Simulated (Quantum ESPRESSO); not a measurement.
A run of Quantum ESPRESSO 7.5:

Contents of pw.in:

```
&CONTROL
  calculation = 'scf'
  prefix = 'pwscf'
  outdir = './tmp'
  pseudo_dir = './pseudo'
  tprnfor = .true.
  tstress = .true.
  disk_io = 'low'
/
&SYSTEM
  ibrav = 0
  celldm(1) = 8
  nat = 2
  ntyp = 2
  ecutwfc = 45
  ecutrho = 270
  nbnd = 15
  occupations = 'smearing'
  smearing = 'fd'
  degauss = 0.00367493
/
&ELECTRONS
  conv_thr = 4d-10
  electron_maxstep = 120
  mixing_beta = 0.5
/
ATOMIC_SPECIES
Hg   200.5920 Hg.GGA_PBE-JTH.UPF
S     32.0600 S.GGA_PBE-JTH.UPF
CELL_PARAMETERS alat
  0.8612818104398   0.0000000000000   0.0000000000000
 -0.4306409064010   0.7458919278222   0.0000000000000
  0.0000000000000   0.0000000000000   1.3854015014157
ATOMIC_POSITIONS crystal
Hg     0.3333333300    0.6666666700    0.0000000000
S      0.6666666700    0.3333333300    0.5000000000
K_POINTS automatic
8 8 5 0 0 0
```

bands.in

```
&CONTROL
  calculation = 'bands'
  prefix = 'pwscf'
  outdir = './tmp'
  pseudo_dir = './pseudo'
  disk_io = 'low'
  verbosity = 'high'
/
&SYSTEM
  ibrav = 0
  celldm(1) = 8
  nat = 2
  ntyp = 2
  ecutwfc = 45
  ecutrho = 270
  nbnd = 15
  occupations = 'smearing'
  smearing = 'fd'
  degauss = 0.00367493
/
&ELECTRONS
  conv_thr = 1d-08
  electron_maxstep = 120
  mixing_beta = 0.5
  diago_full_acc = .true.
  startingwfc = 'random'
/
ATOMIC_SPECIES
Hg   200.5920 Hg.GGA_PBE-JTH.UPF
S     32.0600 S.GGA_PBE-JTH.UPF
CELL_PARAMETERS alat
  0.8612818104398   0.0000000000000   0.0000000000000
 -0.4306409064010   0.7458919278222   0.0000000000000
  0.0000000000000   0.0000000000000   1.3854015014157
ATOMIC_POSITIONS crystal
Hg     0.3333333300    0.6666666700    0.0000000000
S      0.6666666700    0.3333333300    0.5000000000
K_POINTS crystal
60
 0.0000000000  0.0000000000  0.0000000000 1
 0.0714285714  0.0000000000  0.0000000000 1
 0.1428571429  0.0000000000  0.0000000000 1
 0.2142857143  0.0000000000  0.0000000000 1
 0.2857142857  0.0000000000  0.0000000000 1
 0.3571428571  0.0000000000  0.0000000000 1
 0.4285714286  0.0000000000  0.0000000000 1
 0.5000000000  0.0000000000  0.0000000000 1
 0.4583333333  0.0833333333  0.0000000000 1
 0.4166666667  0.1666666667  0.0000000000 1
 0.3750000000  0.2500000000  0.0000000000 1
 0.3333333333  0.3333333333  0.0000000000 1
 0.2962962963  0.2962962963  0.0000000000 1
 0.2592592593  0.2592592593  0.0000000000 1
 0.2222222222  0.2222222222  0.0000000000 1
 0.1851851852  0.1851851852  0.0000000000 1
 0.1481481481  0.1481481481  0.0000000000 1
 0.1111111111  0.1111111111  0.0000000000 1
 0.0740740741  0.0740740741  0.0000000000 1
 0.0370370370  0.0370370370  0.0000000000 1
 0.0000000000  0.0000000000  0.0000000000 1
 0.0000000000  0.0000000000  0.1250000000 1
 0.0000000000  0.0000000000  0.2500000000 1
 0.0000000000  0.0000000000  0.3750000000 1
 0.0000000000  0.0000000000  0.5000000000 1
 0.0625000000  0.0000000000  0.5000000000 1
 0.1250000000  0.0000000000  0.5000000000 1
 0.1875000000  0.0000000000  0.5000000000 1
 0.2500000000  0.0000000000  0.5000000000 1
 0.3125000000  0.0000000000  0.5000000000 1
 0.3750000000  0.0000000000  0.5000000000 1
 0.4375000000  0.0000000000  0.5000000000 1
 0.5000000000  0.0000000000  0.5000000000 1
 0.4666666667  0.0666666667  0.5000000000 1
 0.4333333333  0.1333333333  0.5000000000 1
 0.4000000000  0.2000000000  0.5000000000 1
 0.3666666667  0.2666666667  0.5000000000 1
 0.3333333333  0.3333333333  0.5000000000 1
 0.3030303030  0.3030303030  0.5000000000 1
 0.2727272727  0.2727272727  0.5000000000 1
 0.2424242424  0.2424242424  0.5000000000 1
 0.2121212121  0.2121212121  0.5000000000 1
 0.1818181818  0.1818181818  0.5000000000 1
 0.1515151515  0.1515151515  0.5000000000 1
 0.1212121212  0.1212121212  0.5000000000 1
 0.0909090909  0.0909090909  0.5000000000 1
 0.0606060606  0.0606060606  0.5000000000 1
 0.0303030303  0.0303030303  0.5000000000 1
 0.0000000000  0.0000000000  0.5000000000 1
 0.5000000000  0.0000000000  0.5000000000 1
 0.5000000000  0.0000000000  0.3750000000 1
 0.5000000000  0.0000000000  0.2500000000 1
 0.5000000000  0.0000000000  0.1250000000 1
 0.5000000000  0.0000000000  0.0000000000 1
 0.3333333333  0.3333333333  0.0000000000 1
 0.3333333333  0.3333333333  0.1000000000 1
 0.3333333333  0.3333333333  0.2000000000 1
 0.3333333333  0.3333333333  0.3000000000 1
 0.3333333333  0.3333333333  0.4000000000 1
 0.3333333333  0.3333333333  0.5000000000 1
```

Potentials or basis: JTH 2.0 PBE.

Launch:

```bash
$ OMP_NUM_THREADS=1 pw.x -in pw.in > pw.out
$ OMP_NUM_THREADS=1 pw.x -in bands.in > bands.out
```

Hardware: 1 thread of Arm Neoverse V1 (shared host).

Q: Estimate the wall time of this run.

A: Run time: 89 s on 1 thread of Arm Neoverse V1, on a shared host, peak memory 0.18 GiB. Counts: scf iterations 13, k pools 1, bands 15, k points 30, g dense 34065.
